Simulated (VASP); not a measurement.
YPt:

```xyz
2
Lattice="-1.9129 1.9129 2.6730 1.9129 -1.9129 2.6730 1.9129 1.9129 -2.6730" Properties=species:S:1:pos:R:3 pbc="T T T"
Y     0.0000    0.0000    2.6730
Pt    0.0000    0.0000    0.0000
```

The cell was built by a generator and needn't be a form met in nature.

```yaml
Program: VASP 6.6.1
Task: relaxation of cell and atoms
Functional: PBE
Potentials_or_basis: VASP PAW PBE potentials, release 64 (Y_sv, Pt)
Cutoff: 600 eV
k_mesh: 10 × 10 × 10
Occupations: methfessel-paxton, width 0.1 eV
Spin: no spin polarisation
```

At the start: pressure 27.7 GPa; volume 19.56 Å³/atom.

Question: Where does the relaxation end?

Answer: Over 8 steps the energy falls by 318.4 meV/atom and the volume is 23.97 Å³/atom (+22.5 %); space group Fm-3m (No. 225, to 0.05 Å).

The path:
```
step  energy change (eV)  largest force (eV/Å)  pressure (GPa)  volume (Å³)
   1              0.0000                0.0000           27.74        39.12
   2              0.0626                0.0000          -13.07        61.60
   3             -0.6353                0.0000           -0.86        48.35
   4             -0.6365                0.0000           -0.21        47.99
   5             -0.6365                0.0000            0.14        47.80
   6             -0.6367                0.0000            0.15        47.80
   7             -0.6367                0.0000            0.15        47.79
   8             -0.6367                0.0000           -0.13        47.94
```

Final structure:
```yaml
crystal:
  lattice:
    - [-2.03883, 2.03883, 2.88348]
    - [2.03883, -2.03883, 2.88348]
    - [2.03883, 2.03883, -2.88348]
  atoms:
    - { symbol: Y, position: [0.50000, 0.50000, 0.00000] }
    - { symbol: Pt, position: [0.00000, 0.00000, 0.00000] }
```

Caveat: the volume moved by over 15 % at a fixed basis, so the end points are rough.

Timing: the PBE cell relaxation behind this (2 atoms in its input) took 3.2 min of wall time on one MPI rank of Intel Xeon 6975P-C (Granite Rapids). The command was `mpirun -np 1 vasp_std > vasp.out`. The host was shared, so the time is rough.
